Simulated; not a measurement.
An input (plane waves, PAW) for ThCr2Si2-type GdCu₂Si₂ that has something wrong with it:

```yaml
crystal:
  lattice:
    - [-1.9962505894, 1.9962505894, 4.948129944]
    - [1.9962505894, -1.9962505894, 4.948129944]
    - [1.9962505894, 1.9962505894, -4.948129944]
  atoms:
    - { symbol: Gd, position: [0.0, 0.0, 0.0], spin: 7.0 }
    - { symbol: Cu, position: [0.75, 0.25, 0.5] }
    - { symbol: Cu, position: [0.25, 0.75, 0.5] }
    - { symbol: Si, position: [0.3806748411, 0.3806748411, 0.0] }
    - { symbol: Si, position: [0.6193251589, 0.6193251589, 0.0] }
basis:
  ecutwfc: 500
  ecutrho_ratio: 4
kpoints:
  mp_grid: { grid: [10, 10, 10] }
hamiltonian:
  xc: r2scan
scf:
  max_iter: 80
output:
  forces: true
  stress: true
magnetization:
  spin_polarized: true
```

Launched as:
```sh
dft run input.yaml --threads 4 --pin off --max-ram 8192MiB --backend cpu --events-out ev --progress --plain --runs-dir out
```

**Question.** What is wrong with it?

**Answer.** No occupation method. Against the sound input: scf.occupations: {"method": "gaussian", "width": 0.05} → null (the cap on iterations is only a precaution).

What the program printed:

```
Error: YAML parse error: `scf.occupations.method` is required: fixed only where the cell keeps a band gap throughout the run, explicit beside scf.occupations.values (under evaluate: without them), else a smearing such as fermi_dirac (scf.occupations.width is optional; its entry in the input reference gives the default)
```

The input was refused before any iteration. Run time: 0.02 s on 4 threads of Arm Neoverse V2, on a shared host, peak memory 0.022 GiB. The run before the change (r²SCAN, 500 eV, 10×10×10 mesh) gave:

```tsv
run	P (GPa)	gap on the mesh (eV)	cell moment (μB)	largest force component (eV/Å)
sound	0.0	metal	7.06	0.007
```

The two runs also differ in their start: the sound one had the moments 7.77, 0.00, 0.00, 0.00, 0.00 μB typed, and went on from the state of an earlier run.

The Crystallography Open Database holds a cell of this formula and space group, from which this one stands far in volume, proportions or bonds. The database's entry of this formula in the relaxed cell's space group, I4/mmm, has axes of 3.922 × 3.922 × 9.993 Å and 15.37 Å³/atom (1988), the relaxed one 3.993 × 3.993 × 9.896 Å and 15.77.

Of that run: Without a U the 4f levels of Gd lie too near the Fermi level, so their share of the states there, and what hangs on it, is overstated. The run wasn't fully tested for a lower electronic state. Only parallel moments were tried, so the real magnetic order may be another.
